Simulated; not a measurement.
## Phonon dispersion of AlCrO3

These are results of DFT PBE, scalar-relativistic, plane waves, PAW, not measurements. Cutoff 420 eV, 6×6×6 k-points (Γ-centred), Gaussian smearing of 0.02 eV. Collinear spin, site moments 0.0, 0.0, 2.4, 2.4, 0.0, 0.0, 0.0, 0.0, 0.0, 0.0 μB. Phonons by linear response, acoustic sum rule imposed.

Relaxed structure:
```xyz
10
Lattice="2.4568 1.4184 4.4682 -2.4568 1.4184 4.4682 0.0000 -2.8369 4.4682" Properties=species:S:1:pos:R:3 pbc="T T T"
Al    0.0000    0.0000    5.3452
Al    0.0000    0.0000    8.0594
Cr    0.0000    0.0000    1.3433
Cr    0.0000    0.0000   12.0613
O     0.7791   -1.4874    4.4682
O    -1.6777    0.0690    4.4682
O     0.8986    1.4184    4.4682
O    -0.7244   -1.2546    6.7023
O     1.4487    0.0000    6.7023
O    -0.7244    1.2546    6.7023
```

The structure comes from a generated guess, relaxed at this level; another structure or a mixture of phases may lie lower. The q mesh is coarse, so values between its points are rough.

Force constants from linear response on a 2×2×2 q mesh.

(1) Is the structure dynamically stable on the q mesh?

(2) Give the frequencies (cm⁻¹) at the zone-boundary points of high symmetry (interpolated where a point lies off the q mesh).

Answers

(1) Yes, on this mesh: no mode is imaginary.

(2)
```
point                   q                                                                                                              frequencies
    T   0.500 0.500 0.500  184 184 194 194 246 292 320 354 359 359 384 384 404 412 412 447 447 478 478 480 496 496 572 605 605 609 609 622 683 721
   H2   0.766 0.234 0.500  198 214 223 226 251 276 290 296 350 354 370 383 397 408 420 435 451 461 474 496 527 536 549 562 570 605 649 653 677 694
   H0  0.500 -0.234 0.234  198 214 223 226 251 276 290 296 350 354 370 383 397 408 420 435 451 461 474 496 527 536 549 562 570 605 649 653 677 694
    L   0.500 0.000 0.000  176 187 211 213 255 272 327 331 344 358 379 380 396 399 415 432 455 462 481 486 505 539 546 551 584 597 651 656 701 703
   S0  0.367 -0.367 0.000  189 211 220 226 251 277 293 302 347 360 363 384 399 411 424 426 451 467 481 484 519 537 551 562 564 607 649 656 680 694
   S2   0.633 0.000 0.367  189 211 220 226 251 277 293 302 347 360 363 384 399 411 424 426 451 467 481 484 519 537 551 562 564 607 649 656 680 694
    F   0.500 0.000 0.500  180 204 227 249 274 280 290 299 325 340 356 379 391 413 429 435 453 462 486 494 524 540 554 567 576 609 641 652 666 692
```

The PBE phonon run behind this took 13 min of wall time on 4 threads of Intel Xeon 6975P-C (Granite Rapids), with a peak memory of 3.3 GiB. Launch command: `dft run input.yaml --threads 4 --pin off --max-ram 8192MiB --backend cpu --events-out ev --progress --plain --runs-dir out`. The host was shared with other jobs. The program was a development build.
